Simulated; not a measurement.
# Polymorphs of ScSn₃Se

Level of theory: DFT PBE, scalar-relativistic, plane waves, PAW. Settings: cutoff 420 eV, Γ-centred meshes spaced at most about 0.3 Å⁻¹, and about 0.25 Å⁻¹ or finer for metals (2π included), Gaussian smearing. No spin polarisation.

Energies over the elements count from the elements' standard structures at the same level, with no fitted energy shifts. The references include grey tin.

These are static total energies at zero pressure. The comparison covers the computed candidates alone. A magnetic state wasn't ruled out in cells without spin, among them P-6m2, P6/mmm, P4mm, R32, Pm-3m at 32.0 Å³/atom and others. The reference form of Se is held partly by dispersion forces, which this level lacks.

Invented guesses were relaxed alike, and ends that match in structure were merged. ΔE counts from the first row. Coordination counts Sc or Sn atoms around Se (for each partner element, those within 1.25 times its shortest distance or 1.15 times the sum of covalent radii, where it is the nearest in units of that sum or under 1.3; a plus sign parts groups by distance over the sum of covalent radii; the shortest distance is added where it exceeds 1.18 times the sum of covalent radii). The ends were matched against large subsets of the Crystallography Open Database and the Materials Project, so a missing match doesn't prove that a structure is unreported.

```tsv
#	reached from	type and space group	atoms	Å³/atom	coordination	ΔE (meV/atom)	gap on mesh (eV)	in databases
1	random cell	P-6m2 (No. 187)	5	26.6	Se 3+6	0	0.00	no match
2	random cell	P6/mmm (No. 191)	5	33.4	Se 2	196	0.00	no match
3	NdBPt3 type (P4mm)	P4mm (No. 99)	5	29.4	Se 5	256	0.00	no match
4	CsPbCl3 type (R32)	R32 (No. 155)	5	32.3	Se 6	604	0.00	no match
5	YbBRh3 type (Pm-3m)	antiperovskite, Pm-3m (No. 221)	5	32.0	Se 6	793	0.00	no match
6	random cell	antiperovskite, Pm-3m (No. 221)	5	34.4	Se 12 from 3.9 Å	850	0.00	no match
```

The lowest: Space group P-6m2 (No. 187), hexagonal, a = 4.767 Å, c = 6.754 Å. Sc has 3 Se at 2.75 Å and 8 Sn at 3.31–3.38 Å; around Sn on a site of symmetry 3m lie 4 Sn at 3.08–3.15 Å, 3 Se at 3.31 Å, 3 Sc at 3.31 Å and 1 Sn at 3.67 Å; around Sn on a site of symmetry -6m2 lie 6 Sn at 3.15 Å and 2 Sc at 3.38 Å; Se is surrounded by 3 Sc at 2.75 Å and 6 Sn at 3.31 Å. Its energy over the elements is −0.40 eV/atom. It lies below the elements, which doesn't yet make it stable against other compounds or structures. An observed structure of this formula, if there is one, may be missing.

```cif
data_structure
_symmetry_space_group_name_H-M 'P-6m2'
_symmetry_Int_Tables_number 187
_cell_length_a 4.7672
_cell_length_b 4.7672
_cell_length_c 6.7545
_cell_angle_alpha 90.000
_cell_angle_beta 90.000
_cell_angle_gamma 120.000
_cell_volume 132.94
loop_
_atom_site_label
_atom_site_type_symbol
_atom_site_symmetry_multiplicity
_atom_site_Wyckoff_symbol
_atom_site_fract_x
_atom_site_fract_y
_atom_site_fract_z
_atom_site_occupancy
Sc1 Sc 1 e 0.66667 0.33333 0.00000 1
Sn1 Sn 2 h 0.33333 0.66667 0.27191 1
Sn2 Sn 1 f 0.66667 0.33333 0.50000 1
Se1 Se 1 a 0.00000 0.00000 0.00000 1
```

The second: Space group P6/mmm (No. 191), hexagonal, a = 6.127 Å, c = 5.136 Å. Sc is surrounded by 2 Se at 2.57 Å and 6 Sn at 3.06 Å; Sn has 4 Sn at 3.06 Å and 2 Sc at 3.06 Å; Se has 2 Sc at 2.57 Å. Counting Sc or Sn atoms around Se, the first has Se 3+6 and the second has Se 2. Cells relaxed within their symmetry can be saddle points. Some candidate types were left out of the draw beforehand, so a known form may be missing.
